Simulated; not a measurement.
# BaZrO3: reading a single point

```
O Ba Zr
1.0
     4.11271    0.00516   -0.01525
     0.00516    4.20290    0.01406
    -0.01525    0.01406    4.14628
O Ba Zr
3 1 1
Direct
  0.02466 0.52208 0.48174
  0.48615 0.00055 0.51269
  0.48758 0.47744 0.98814
  0.99308 0.01971 0.01314
  0.52711 0.51248 0.47814
```

The numbers come from plane-wave PAW DFT: r2SCAN, no spin polarisation, 500 eV, 5×4×4 Γ-centred k points, fermi-dirac occupations (width 0.1 eV). Nothing was relaxed.

(1) What does the stress say?

(2) Is it stable against the elements?

(3) Describe some of the short contacts.

(4) What is the band gap?

Origin: a known structure type with other elements, at an estimated volume, so it need not be a known compound. Caveats: an odd or shifted mesh can miss the band edges, so this level's true gap may be smaller.

Answers

(1) The pressure is 6.2 GPa (compression positive), so with the atoms held at these fractions the cell would first expand; the forces are large, so a full relaxation may end otherwise. The principal stresses 3.6, 5.8, 9.2 GPa differ, so its shape would change too.

(2) -3.54 eV an atom against the elements' usual phases (free molecules for gases, crystals otherwise, with no correction for O₂ or N₂), so it is bound against them; other compounds may still compete. Relaxing would lower it.

(3) O–Zr at 2.04 Å: least valence density 0.74 e/Å³ and ELF 0.23 there. Ba–O at 2.81 Å: least valence density 0.18 e/Å³ and ELF 0.09 there, a closed-shell (ionic or weak) contact. These are pseudo-fields; inside the PAW spheres they differ from the all-electron ones.

(4) The gap on the k mesh is 3.83 eV; the mesh may miss the band edges, so the true gap of this level can be smaller.

Time and hardware: the run behind this (5 atoms in its input) needed 13 s (wall time) on one thread (processor not recorded). The program was a development build.
